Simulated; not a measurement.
The numbers come from plane-wave PAW DFT: PBE, no spin polarisation, 420 eV, 8×8×5 Γ-centred k points, fermi-dirac occupations (width 0.1 eV). Nothing was relaxed.

Computed maps in the lattice plane spanned by b (left to right, 4.72 Å, 14 points from zero) and c (bottom to top, 7.70 Å, 23 points from zero), 90° apart, at height 0.000 along a. The fields are smooth PAW ones with compensation charges, not the true ones near nuclei.

Valence density. Digits on a logarithmic scale: 0 up to 0.03 e/Å³, each further digit a factor of 1.6, 9 from 1.3 e/Å³ up:
```
99864333334689
88754344434578
66544445444456
33334555554333
22334556554332
33334566654333
54444555554444
77644455544467
99864444444689
99974333334799
99975333335799
99974333334799
99864333334689
77644444444467
44434455544344
33334555554333
22334566654332
33344556554433
66544455544456
98754444444578
99864333334689
99975333335799
99974322234799
```

ELF. Ten even steps from '0' (0.00) to '9' (0.85):
```
78971123211798
99831244421389
64212444442124
00124444444210
00134444444310
00134444444310
22113444443112
98512344432158
99941233321499
26981123211896
02992012102992
26981122211896
99951134311599
88511344431158
21113444443111
00134444444310
00134444444310
00124444444210
65212444442125
99821334331289
68961133311698
03982122212893
03982012102893
```

Q: The cell is LaSnAu. Which atoms lie within 0.2 Å of this plane, and where (fractions of b and c)?

A: La at (0.00, 0.02), La at (0.00, 0.52). The whole cell:
```xyz
6
Lattice="2.3587 4.0855 0.0000 -2.3587 4.0855 0.0000 0.0000 0.0000 7.7005" Properties=species:S:1:pos:R:3 pbc="T T T"
La    0.0000    0.0000    0.1791
La    0.0000    0.0000    4.0294
Sn    0.0002    5.4471    6.1712
Sn    0.0002    2.7238    2.3209
Au    0.0002    5.4471    1.6941
Au    0.0002    2.7238    5.5443
```

Origin: a known structure type with other elements, at an estimated volume, so it need not be a known compound. Caveats: f levels without a U or exact exchange are poorly placed.

Time and hardware: the run behind this (6 atoms in its input) took 1.7 min on one thread (processor not recorded). The program was a development build.
